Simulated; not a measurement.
Structures of K3Fe: which is lowest?

Plane-wave DFT with scalar-relativistic PAW potentials, cutoff 420 eV, Γ-centred meshes chosen by cell and gap, Gaussian smearing with energies taken to zero width. Every cell was relaxed (cell and atoms) in a run of its own, within the symmetry of its start. Functional: PBE.

Relaxed structures (starts from databases or built by putting these elements on another compound's sites):
A. Pm-3m, 4 atoms in the computed cell, a = 5.809 Å; sites (symmetry × multiplicity) K 4/mm.m × 3, Fe m-3m × 1; start: built
B. Fm-3m, 4 atoms in the computed cell, a = 9.060 Å; sites (symmetry × multiplicity) K -43m × 8 + m-3m × 4, Fe m-3m × 4; start: built

Q: Rank them by energy. Could pressure change the order?

A:
| structure | group | E − E(lowest) (meV/atom) | V (Å³/atom) | gap on mesh (eV) |
| --- | --- | --- | --- | --- |
| B | Fm-3m | 0.0 | 46.48 | 0.00 |
| A | Pm-3m | 18.3 | 49.00 | 0.00 |

B is lowest, 18 meV/atom under A. The lowest is also the densest of these, so pressure wouldn't bring one of the others in at first order. Other structures may lie lower than all of these, and vibrations aren't counted.

Only parallel moments were tried here. Magnetic cells started from one order each; another order can shift an energy by tens of meV per atom.

Run times: of two timed runs behind this (PBE cell relaxation; inputs of 4 atoms), the shorter took 27 s of wall time and the longer 81 s, on one thread of Arm Neoverse V1 or Intel Xeon 6975P-C (Granite Rapids). Launch command: `dft run input.yaml --threads 1 --pin off --max-ram 2560MiB --backend cpu --events-out ev --progress --plain --runs-dir out`. The hosts were shared, and the program was a development build.
